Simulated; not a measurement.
# As3Se: competing structures

Computed with DFT PBE, scalar-relativistic, plane waves, PAW. All cells share a 420 eV cutoff and Γ-centred k meshes spaced at most about 0.3 Å⁻¹ (about 0.25 or finer for metals, 2π included). No spin polarisation.

Energies over the elements count from the elements' standard structures at the same level, with no fitted energy shifts.

All energies are static (0 K, no zero-point motion). Only the structures computed here compete, so a lower one can exist. The k mesh leaves some 4 meV/atom of noise in the energy of each metallic cell. Weakly bound directions are ill-defined at this level, which has no dispersion term (P-3m1, R-3m), and this can change margins and order among such cells. In Pmm2, Pm-3m an odd number of electrons in the primitive cell allows no gap without spin; a larger cell or a magnetic state could open one. The reference forms of As and Se are held partly by dispersion forces, which this level lacks.

Invented guesses were relaxed alike, and ends that match in structure were merged. ΔE counts from the first row. Coordination counts As atoms around Se (those within 1.25 times the shortest such distance or 1.15 times the sum of covalent radii; a plus sign parts nearer from farther groups; the shortest distance is added where it is long for a bond). The ends were matched against large subsets of the Crystallography Open Database and the Materials Project, so a missing match doesn't prove that a structure is unreported.

```
#                         reached from        type and space group  atoms  Å³/atom     coordination  ΔE (meV/atom)  gap on mesh (eV)  in databases
1                   TiS3 type (P2_1/m)             P2_1/m (No. 11)      8     23.3           Se 1+2              0              0.00      no match
2  a cell proposed by chemical analogy             P-3m1 (No. 164)      8     25.2             Se 3             38              0.00      no match
3  a cell proposed by chemical analogy              R-3m (No. 166)      8     24.5             Se 3             50              0.00      no match
4                    Ag3Sb type (Pmm2)               Pmm2 (No. 25)      4     21.9             Se 6             54              0.00      no match
5                    BiI3 type (P-31m)             P-31m (No. 162)      8     23.7  Se 6 from 2.8 Å             60              0.00      no match
6                anti-AlF3 type (R-3c)              R-3c (No. 167)      8     21.9             Se 6            277              0.00      no match
7               anti-ReO3 type (Pm-3m)  anti-ReO3, Pm-3m (No. 221)      4     33.3             Se 6           1146              0.00      no match
```

The lowest: Space group P2_1/m (No. 11), monoclinic, a = 5.761 Å, b = 3.827 Å, c = 8.481 Å, β = 94.8°. As on its first site is surrounded by 3 As at 2.53–2.56 Å; around As on its second site lie 1 Se at 2.36 Å, 2 As at 2.75 Å and 2 Se at 2.82 Å; around As on its third site lie 1 As at 2.53 Å and 4 As at 2.75–2.77 Å; around Se lie 1 As at 2.36 Å and 2 As at 2.82 Å. Its energy over the elements is +0.04 eV/atom. A positive value: parting into the elements would lower its energy. An observed structure of this formula, if there is one, may be missing.

```
As Se
1.0
     5.76100    0.00000    0.00000
     0.00000    3.82685    0.00000
    -0.70526    0.00000    8.45145
As Se
6 2
Direct
  0.52663 0.25000 0.09998
  0.47337 0.75000 0.90002
  0.89509 0.25000 0.66404
  0.10491 0.75000 0.33596
  0.96744 0.25000 0.11393
  0.03256 0.75000 0.88607
  0.26476 0.25000 0.56439
  0.73524 0.75000 0.43561
```

The second: Space group P-3m1 (No. 164), trigonal, a = 7.402 Å, c = 4.256 Å. Around As lie 2 As at 2.48 Å and 1 Se at 2.65 Å; Se is surrounded by 3 As at 2.65 Å. Counting As atoms around Se, the first has Se 1+2 and the second has Se 3. The first holds As–As chains (shortest 2.53 Å); the second holds As–As units of three or more atoms (shortest 2.48 Å). Cells relaxed within their symmetry can be saddle points. Some candidate types were left out of the draw beforehand, so a known form may be missing.
